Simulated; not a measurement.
## Coordination and 209Bi quadrupole coupling in Bi4Se3 at a changed volume

Cell: a structure deposited in the COD, relaxed with PBE at fixed cell and then changed (volume scaled by 0.98, ions relaxed).

Space group R-3m:H (No. 166); a = 4.2413, c = 39.7315 Å, γ = 120.00°.

| site | Wyckoff | site symmetry | x | y | z |
| --- | --- | --- | --- | --- | --- |
| Bi1 | 6c | 3m | 0.0000 | 0.0000 | 0.1443 |
| Bi3 | 6c | 3m | 0.0000 | 0.0000 | 0.2870 |
| Se5 | 6c | 3m | 0.0000 | 0.0000 | 0.4185 |
| Se7 | 3a | -3m | 0.0000 | 0.0000 | 0.0000 |

One atom of each set is listed; the run and its k-mesh use a cell of 7 atoms with edges of 13.47, 13.47, 13.47 Å.

Method: Kohn–Sham DFT, PBE, plane waves and PAW, scalar-relativistic, 420 eV cutoff, Γ-centred 13×13×13 k-points, Fermi–Dirac smearing 0.05 eV.

Q(209Bi) = -516.0 mb.

(1) Rank these Bi sites by |C_Q|, smallest first.
A. Bi1: 3 Bi at 3.02 Å, 3 Se at 3.40 Å
B. Bi3: 6 Se at 2.89–3.06 Å

## Answers

(1) B (53.9 MHz, η = 0.00), A (100 MHz, η = 0.00).

An axis of threefold or higher order runs through Bi3 and Bi1, so V_zz lies along it and η is zero.

The run finds no gap above 0.1 eV (a metal, or nearly one), so the gradients can move by 10 % or more with the k-mesh. Spin–orbit coupling is left out, which by the program's warning shifts gradients at and beside heavy atoms such as Bi by some per cent, and by up to a factor of two. Newer work puts Q(²⁰⁹Bi) near −420 mb, which would lower these couplings by about a fifth.

Cost: the run behind this (7 atoms in its input) took 3.1 min on one thread of Intel Xeon 6975P-C (Granite Rapids), with a peak memory of 2.5 GiB. Launch command: `dft run input.yaml --threads 1 --pin off --max-ram 3072MiB --backend cpu --events-out ev --progress --plain --runs-dir out`. The host was shared with other jobs. The program was a development build.
